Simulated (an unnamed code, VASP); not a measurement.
## CaO: VASP beside the unnamed code

```
Ca O
1.0
     3.30028    0.00000    0.00000
    -1.65014    2.85813    0.00000
     0.00000    0.00000    2.99863
Ca O
1 1
Direct
  0.66667 0.33333 0.00000
  0.33333 0.66667 0.50000
```

Alike in both runs: functional PBE; k mesh 6 × 6 × 6; occupations gaussian, width 0.1 eV; no spin polarisation.

The unnamed code relaxed the structure, and its values are those at the end. VASP's run is a single point on that final structure, the one shown.

|  | VASP | unnamed code |
| --- | --- | --- |
| version | VASP 6.6.1 | unnamed code |
| potentials or method | VASP PAW PBE potentials, release 64 (Ca_sv, O) | scalar-relativistic, plane waves, PAW |
| plane-wave cutoff (eV) | 520 | 420 |
| valence electrons in the cell | 16 | 16 |

The unnamed code gave:

```
gap on the k mesh at the Fermi level (eV) : 3.33
least direct gap on the mesh (eV)         : 3.33
pressure (GPa)                            : 0.0
```

Q: What did VASP give for the same quantities?

A: gap on the k mesh at the Fermi level (eV): 3.32; least direct gap on the mesh (eV): 3.32; pressure (GPa): 0.6.

A k mesh can miss the band edges. As with any semilocal functional, this PBE gap is likely too small.

Run times:

|  | VASP | unnamed code |
| --- | --- | --- |
| wall time | not given | 6.6 s |
| run on | 1 core | 1 thread |
| processor | Intel Xeon 6975P-C (Granite Rapids) | Arm Neoverse V2 |
| launch command | `mpirun -np 1 vasp_std > vasp.out` | `dft run input.yaml --threads 1 --pin off --max-ram 2048MiB --backend cpu --events-out ev --progress --plain --runs-dir out` |

Each time is that of a single run on a host shared with other jobs, which can slow it. The unnamed code's time covers its whole relaxation, of 7 steps. The unnamed code was a development build. These times show the scale of the cost.
